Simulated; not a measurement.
Method: DFT PBE, scalar-relativistic, plane waves, PAW. Settings: cutoff 420 eV, Γ-centred meshes spaced at most about 0.3 Å⁻¹, and about 0.25 Å⁻¹ or finer for metals (2π included), Gaussian smearing. No spin polarisation.

Temperature and zero-point effects are left out.

Question: Which of these relaxed structures of Al2H3 is the lowest in energy?
1.

```cif
data_structure
_symmetry_space_group_name_H-M 'Cm'
_symmetry_Int_Tables_number 8
_cell_length_a 11.9126
_cell_length_b 2.7257
_cell_length_c 6.8281
_cell_angle_alpha 90.000
_cell_angle_beta 105.010
_cell_angle_gamma 90.000
_cell_volume 214.14
loop_
_atom_site_label
_atom_site_type_symbol
_atom_site_symmetry_multiplicity
_atom_site_Wyckoff_symbol
_atom_site_fract_x
_atom_site_fract_y
_atom_site_fract_z
_atom_site_occupancy
Al1 Al 2 a 0.26313 0.50000 0.34726 1
Al2 Al 2 a 0.45135 0.00000 0.25135 1
Al3 Al 2 a 0.10049 0.50000 0.72488 1
Al4 Al 2 a 0.36803 0.50000 0.88507 1
H1 H 2 a 0.22134 0.50000 0.92878 1
H2 H 2 a 0.03863 0.00000 0.83986 1
H3 H 2 a 0.15522 0.00000 0.61579 1
H4 H 2 a 0.48135 0.00000 0.52437 1
H5 H 2 a 0.10533 0.50000 0.26535 1
H6 H 2 a 0.31823 0.50000 0.61728 1
```

2.

```cif
data_structure
_symmetry_space_group_name_H-M 'P4/mmm'
_symmetry_Int_Tables_number 123
_cell_length_a 3.9830
_cell_length_b 3.9830
_cell_length_c 3.1244
_cell_angle_alpha 90.000
_cell_angle_beta 90.000
_cell_angle_gamma 90.000
_cell_volume 49.57
loop_
_atom_site_label
_atom_site_type_symbol
_atom_site_symmetry_multiplicity
_atom_site_Wyckoff_symbol
_atom_site_fract_x
_atom_site_fract_y
_atom_site_fract_z
_atom_site_occupancy
Al1 Al 2 f 0.00000 0.50000 0.00000 1
H1 H 2 h 0.50000 0.50000 0.35921 1
H2 H 1 b 0.00000 0.00000 0.50000 1
```

3.

```cif
data_structure
_symmetry_space_group_name_H-M 'R-3m:H'
_symmetry_Int_Tables_number 166
_cell_length_a 4.4022
_cell_length_b 4.4022
_cell_length_c 11.8409
_cell_angle_alpha 90.000
_cell_angle_beta 90.000
_cell_angle_gamma 120.000
_cell_volume 198.72
loop_
_atom_site_label
_atom_site_type_symbol
_atom_site_symmetry_multiplicity
_atom_site_Wyckoff_symbol
_atom_site_fract_x
_atom_site_fract_y
_atom_site_fract_z
_atom_site_occupancy
Al1 Al 6 c 0.00000 0.00000 0.23975 1
H1 H 9 e 0.50000 0.00000 0.00000 1
```

Answer: 1. The next of these, cell 3, lies 121 meV/atom higher. Forms: cell 1 Cm; cell 3 R-3m; cell 2 P4/mmm. Counting H atoms around Al (those within 1.25 times the shortest such distance or 1.15 times the sum of covalent radii; a plus sign parts nearer from farther groups; the shortest distance is added where it exceeds 1.18 times the sum of covalent radii; a slash parts the counts of unlike sites): cell 1 has Al 2/2+1/6; cell 3 has Al 3; cell 2 has Al 4+4+4 from 2.3 Å. Cell 2 holds H–H pairs (shortest 0.88 Å) (bonds between like non-metal atoms; other contacts aren't counted). Origin: cell 1, invented, then shaken at random and relaxed again; cell 2 and cell 3, invented. Even the lowest of the cells shown lies +0.17 eV/atom against the elements.

No dispersion correction is applied, so the spacing and binding between layers, chains or molecules are poorly described (R-3m), and this can change margins and order among such cells. With hydrogen, zero-point motion can shift such differences by 10 meV/atom or more. Cells relaxed within their symmetry can be saddle points. Some candidate types were left out of the draw beforehand, so a known form may be missing.
